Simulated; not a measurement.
What a trial cell of TiSe2 relaxes into

All numbers below come from DFT PBE, scalar-relativistic, plane waves, PAW. Cutoff 420 eV, Γ-centred k mesh, Gaussian smearing, collinear spin, first started from parallel moments.

TiSe2 was placed on the fluorite structure type (Fm-3m, No. 225), with Ti in place of Ca, Se in place of F, at a guessed volume.

```xyz
3
Lattice="0.0000 3.2533 3.2533 3.2533 0.0000 3.2533 3.2533 3.2533 0.0000" Properties=species:S:1:pos:R:3 pbc="T T T"
Ti    0.0000    0.0000    0.0000
Se    1.6267    1.6267    1.6267
Se    4.8800    4.8800    4.8800
```

Cell and atoms relax at zero pressure; the relaxation can't lower the symmetry of the start. After a coarse first stage the cell is made exact in the group found at 0.06 Å.

The zero of energy is the elements' standard structures at the same level; no fitted shifts are applied.

(1) Describe the relaxed structure.

(2) What are its volume, energy, gap and moment?

## Answers

(1) It keeps Fm-3m (No. 225). The result has the fluorite structure. Conventional cell: a = 6.342 Å. Ti has 8 Se at 2.75 Å; Se has 4 Ti at 2.75 Å and 6 Se at 3.17 Å.

```xyz
3
Lattice="0.0000 3.1711 3.1711 3.1711 0.0000 3.1711 3.1711 3.1711 0.0000" Properties=species:S:1:pos:R:3 pbc="T T T"
Ti    0.0000    0.0000    0.0000
Se    1.5855    1.5855    1.5855
Se    4.7566    4.7566    4.7566
```

(2) The volume per atom is 21.26 Å³, the density is 5.36 g/cm³ and the energy over the elements is -0.70 eV/atom. The gap on the 12×12×12 mesh is 0 eV (a metal) and the net moment per atom is 0.12 μB. The largest site moment is 0.34 μB.

The final run used a 12×12×12 mesh on its 3-atom cell and 0.10 eV smearing. For metals, differences of a few meV/atom aren't resolved. Symmetry constrained the relaxation, so the result can be a saddle point.

Cost: 4 runs of about 2.1 core-minutes in all, on Arm Neoverse V1 (shared hosts).